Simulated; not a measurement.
All numbers below come from an electronic-structure code, DFT PBE, scalar-relativistic, plane waves, PAW. All cells share a 420 eV cutoff and Γ-centred k meshes spaced about 0.3 Å⁻¹ or finer (0.25 for metals, 2π included). No spin polarisation.

This relaxed ZnS7 cell comes from a structure search over trial cells.

```yaml
crystal:
  lattice:
    - [4.50800, 0.00000, 0.03979]
    - [0.00000, 5.42118, 0.00000]
    - [-1.27897, 0.00000, 11.43507]
  atoms:
    - { symbol: Zn, position: [0.00000, 0.77420, 0.00000] }
    - { symbol: S, position: [0.88341, 0.54448, 0.26462] }
    - { symbol: S, position: [0.19678, 0.71149, 0.38046] }
    - { symbol: S, position: [0.70377, 0.79791, 0.13913] }
    - { symbol: S, position: [0.11658, 0.54448, 0.73538] }
    - { symbol: S, position: [0.80322, 0.71149, 0.61954] }
    - { symbol: S, position: [0.29623, 0.79791, 0.86087] }
    - { symbol: S, position: [0.00000, 0.93007, 0.50000] }
```

Wave vectors count in units of this cell's reciprocal vectors.

Task: Is it a true minimum?

Result: No. The phonons on a 2×1×1 q mesh of the computed 8-atom cell go imaginary, to 51i cm⁻¹ at q = (-0.50, 0.00, 0.00). A kick in a repeat of the cell lowered it by 9 meV/atom on a coarse mesh, into P1, which no converged run confirmed. Zn has 2 S at 2.19 Å; around S on a site of symmetry 1 lie 2 S at 2.05–2.09 Å; around S on a second site of symmetry 1 lie 2 S at 2.05–2.08 Å; S on a third site of symmetry 1 is surrounded by 1 S at 2.09 Å and 1 Zn at 2.19 Å; 1 more site not described.

No dispersion correction is applied, so the spacing and binding between layers, chains or molecules are poorly described.

Wall times, where recorded: PBE cell relaxation (8 atoms), 94 s on one thread; PBE phonon run, 13 min on 3 threads. They ran on Arm Neoverse V2. Launch command of the longer: `dft run input.yaml --threads 3 --pin off --max-ram 7680MiB --backend cpu --events-out ev --progress --plain --runs-dir out`. This isn't a like-for-like benchmark. The hosts were shared, so the times are rough. The program was a development build.
